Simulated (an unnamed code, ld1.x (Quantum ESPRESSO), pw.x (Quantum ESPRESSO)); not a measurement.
## S: does the TM potential hold in the solid?

S, norm-conserving Troullier–Martins (Kleinman–Bylander form), made with ld1.x (Quantum ESPRESSO) 7.5 (PBE, scalar-relativistic). Core [Ne], reference 3s2 3p4. Waves: 3s (bound): rc 1.40 bohr; 3p (bound): rc 1.30 bohr; 3d channel at 0.35 Ry: rc 1.40 bohr. Local part: all-electron potential smoothed inside 1.10 bohr (lloc = -1). Core correction: a·sin(br)/r model core inside 1.20 bohr.

Crystal test: fcc S in pw.x 7.5, no spin, 14³ k-points, Fermi–Dirac smearing 0.01 Ry, cutoffs 120/480 Ry. The reference is all-electron LAPW (unnamed code) with the same functional, mesh and smearing; V0 and B0 come from Birch–Murnaghan fits to the pressures at five volumes. Errors are pseudo minus all-electron; Δ is the rms difference of the E(V) curves that follow from these fits, minima aligned, over ±6 % about the mean V0. Mesh and smearing are coarse, so the numbers serve the comparison and aren't converged zero-temperature values; the lattice is a test structure that the element need not adopt.

```tsv
V (Å³/atom)	P all-electron (GPa)	P pseudo (GPa)
15.144	4.26	3.67
15.542	1.94	1.40
15.941	-0.09	-0.60
16.340	-1.87	-2.35
16.738	-3.42	-3.88
```

All-electron: a0 = 3.994 Å (V0 = 15.92 Å³/atom), B0 = 76.3 GPa.

Pseudopotential: mean pressure error (GPa): -0.51; a0 (Å): 3.985; a0 error (%): -0.22; B0 error (%): +1.2; Δ (meV/atom): 1.8.

Problem. At the middle volume, how do free energy and pressure move when the wave cutoff is lowered (ecutrho kept at four times it)?

Solution.

| cutoff (Ry) | shift of F (meV/atom) | shift of P (GPa) |
| --- | --- | --- |
| 54 | +72.8 | -2.67 |
| 72 | +13.4 | -0.05 |
| 96 | +8.7 | -0.11 |

The run at the middle volume (104 k-points, 6 iterations) took about 16 s on one core of a shared host (Intel(R) Xeon(R) Gold 6455B, 64 threads, 503 GiB, load 22).
